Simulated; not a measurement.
# ZrC (PbO type): a single-point run

Wanted: a converged single-point run for ZrC (PbO type), and a check of what comes out. The structure is shown as the input types it.

Method: Kohn-Sham DFT, with the functional, basis and potentials that each input names (as first typed).

2 further runs of the same task are left out: 2 that didn't finish. Runs told in other sessions of the task aren't counted.

## 1. The starting structure

The structure is tetragonal, space group P4/nmm (No. 129). The conventional cell has a = 4.243 Å, b = 4.243 Å, c = 3.112 Å, α = 90.00°, β = 90.00°, γ = 90.00°. Around Zr (site symmetry 4mm) lie 4 C at 2.24 Å. C (site symmetry -4m2) is surrounded by 4 Zr at 2.24 Å.

As a file:

```
CELL_PARAMETERS angstrom
4.24257 0.00000 0.00000
0.00000 4.24257 0.00000
0.00000 0.00000 3.11236
ATOMIC_POSITIONS crystal
Zr 0.50000 0.00000 0.22827
Zr 0.00000 0.50000 0.77173
C 0.00000 0.00000 0.00000
C 0.50000 0.50000 0.00000
```

## 2. Running it

Contents of input.yaml:

```yaml
crystal:
  lattice:
    - [4.2425692316, 0.0, 0.0]
    - [0.0, 4.2425692316, 0.0]
    - [0.0, 0.0, 3.1123587551]
  atoms:
    - { symbol: Zr, position: [0.5, 0.0, 0.2282707802] }
    - { symbol: Zr, position: [0.0, 0.5, 0.7717292198] }
    - { symbol: C, position: [0.0, 0.0, 0.0] }
    - { symbol: C, position: [0.5, 0.5, 0.0] }
basis:
  ecutwfc: 420
  ecutrho_ratio: 4
kpoints:
  mp_grid: { grid: [8, 8, 12] }
hamiltonian:
  xc: pbe
  hubbard: { sites: [{ species: Zr, l: d, u_eff: 40.0 }] }
scf:
  occupations: { method: gaussian, width: 0.05 }
  max_iter: 75
output:
  forces: true
  stress: true
```

Launch:

```
dft run input.yaml --threads 2 --pin off --max-ram 2662MiB --backend cpu --events-out ev --progress --plain --runs-dir out
```

**Question.** How will this run end, and is anything wrong with its input?

This run ends as converged, with warnings (filled band counts differ across k points). It gives a pressure of 133 GPa and a largest force of 4.2 eV/Å, which is large; a structure far from rest gives such values too, whatever the setting.

Look at the input: hamiltonian.hubbard.sites is [{species: Zr, l: d, u_eff: 40.0}]. A U of this value distorts the shell's occupations and the levels near the Fermi energy.

The test: delete hamiltonian.hubbard.sites.

Timing: of two timed runs behind this (inputs of 4 atoms), the shorter took 7.6 s of wall time and the longer 30 s, on 2 threads of Arm Neoverse V2. Of these: PBE single point, 30 s. The hosts were shared, so the times are rough. The program was a development build.
